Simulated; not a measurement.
## Ge in zincblende BN: two kinds of site compared

Calculated with an electronic-structure code (density functional theory, PAW, plane waves); no spin–orbit coupling unless a column names it. Supercells of about 64 atoms, the single k point (¼, ¼, ¼) without its symmetry partners; each charge state relaxed with PBEsol, HSE06 on those atoms; monopole and alignment terms included (assumed dielectric constant 7.1). The valence top and gap of the host come from its small cell on a dense mesh, with the band extrema sought between the mesh points, lined up by the mean potential; the HSE06 gap is 5.80 eV. E₀ is the formation energy against the elements with the Fermi level at the valence top. One formula unit forms from the elements with ΔH = -2.59 eV.

```csv
site,change in B atoms,change in N atoms,charge q,E₀ (eV),moment (μB),nearest atoms at the end (Å)
Ge started on a B site,-1,0,+1,3.29,0 (no spin),"N 1.76, N 1.76, N 1.76, N 1.76"
Ge started on a N site,0,-1,+1,11.25,0 (no spin),"B 1.80, B 1.81, B 1.92, B 1.94"
Ge started on a N site,0,-1,0,13.43,1.0,"B 1.81, B 1.81, B 1.86, B 1.87"
Ge started on a N site,0,-1,−1,16.80,0 (no spin),"B 1.81, B 1.81, B 1.81, B 1.81"
```

With Δμ(B) + Δμ(N) = ΔH, both Δμ ≤ 0, a state costs E = E₀ − ΣΔn·Δμ + q·E_F. The potential of Ge shifts all rows alike, so it doesn't bear on the site.

Question: At the B-rich limit (Δμ(B) = 0.00, Δμ(N) = -2.59 eV) with the Fermi level at mid-gap (2.90 eV), which site wins among these states?

Answer: Ge started on a B site, q = +1: 6.19 eV; Ge started on a N site, q = 0: 10.84 eV. The first lies 4.65 eV below the second.

Question: At the N-rich limit (Δμ(B) = -2.59, Δμ(N) = 0.00 eV) with the Fermi level at mid-gap (2.90 eV), which site wins among these states?

Answer: Ge started on a B site, q = +1: 3.60 eV; Ge started on a N site, q = 0: 13.43 eV. The first lies 9.83 eV below the second.

States whose charge sits in a host band, or whose spin is in doubt, are left out. One k point without its symmetry partners, a small cell and PBEsol atoms leave errors of several tenths of an eV. Sites or charges missing from the table could lie lower, so a margin could be narrower or wider.

Run times: 7 of the runs behind this (HSE06 single point; inputs of 2 to 64 atoms) took 5.8 s to 12 min of wall time each (median 28 s), on 2 to 8 threads of Arm Neoverse V2 (where recorded), plus one NVIDIA GB200 or GB300 GPU for 5 of the runs. Launch command of the longest: `dft run in.yaml --threads 8 --pin off --max-ram 118750MiB --runs-dir r --events-out ev --progress --plain --backend cuda --devices 0,`. Some machines were shared, so the times are rough. The program was a development build.
